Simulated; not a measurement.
Method: PBE, scalar-relativistic; no spin polarisation; PAW, 420 eV, 14×14×14 k-mesh, Gaussian smearing of 0.05 eV. The datasets are the program's generated set soft_2.

A crystal of composition XSi2, relaxed at this level of theory, gives this pattern between 10° and 80°.

Cu Kα1 powder pattern (kinematic, no thermal factors).
```json
{"2θ (°)": "19.59", "relative intensity": "48"}
{"2θ (°)": "28.99", "relative intensity": "100"}
{"2θ (°)": "38.88", "relative intensity": "54"}
{"2θ (°)": "39.78", "relative intensity": "14"}
{"2θ (°)": "40.63", "relative intensity": "92"}
{"2θ (°)": "43.90", "relative intensity": "28"}
{"2θ (°)": "56.16", "relative intensity": "19"}
{"2θ (°)": "56.84", "relative intensity": "20"}
{"2θ (°)": "58.17", "relative intensity": "10"}
{"2θ (°)": "60.07", "relative intensity": "11"}
{"2θ (°)": "61.38", "relative intensity": "6"}
{"2θ (°)": "64.43", "relative intensity": "23"}
{"2θ (°)": "71.02", "relative intensity": "11"}
{"2θ (°)": "71.59", "relative intensity": "35"}
{"2θ (°)": "75.08", "relative intensity": "14"}
{"2θ (°)": "79.62", "relative intensity": "10"}
```

Question: Which lattice and cell does the pattern come from?

Answer: Tetragonal, space group I4/mmm (No. 139), a = 3.273 Å, b = 3.273 Å, c = 9.056 Å, α = 90.00°, β = 90.00°, γ = 90.00°. The line positions fix the lattice at most, not the space group, and lines under 1 % of the strongest aren't listed; this is the group of the computed cell.

A compound XSi2 has these computed properties.

```
Band gap                                              : zero (metallic)
Density of states at the Fermi level                  : 0.65 states/(eV·atom)
Bader charges                                         : X 1.18; Si -0.59 e
f electrons (orthogonalised atomic orbitals)          : X 13.99
Formation energy from the elements (0 K, uncorrected) : -0.33 eV/atom
Bulk modulus (Birch–Murnaghan)                        : 133 GPa
Pressure derivative B0′                               : 4.2
```

Sites: X on 2a, Si on 4e.

Question: Which element is X?
A. Hf
B. Ta
C. Lu
D. W

Answer: A. X is Hf, so the compound is HfSi2.

The start was a prototype's sites filled with these elements. The Crystallography Open Database lists the compound in space group Cmcm, so this is a trial structure.

Scalar-relativistic only: spin–orbit splittings of the heavy atoms' levels are missing.

Wall time of the runs with 3 atoms in the input, where recorded: PBE fixed-volume relaxation (7 runs), 25 to 44 s each; PBE single point, 52 s. They ran on 2 threads of Arm Neoverse V1. Launch command: `dft run input.yaml --threads 2 --pin off --max-ram 2662MiB --backend cpu --events-out ev --progress --plain --runs-dir out`. This isn't a like-for-like benchmark. The hosts were shared, and the program was a development build.
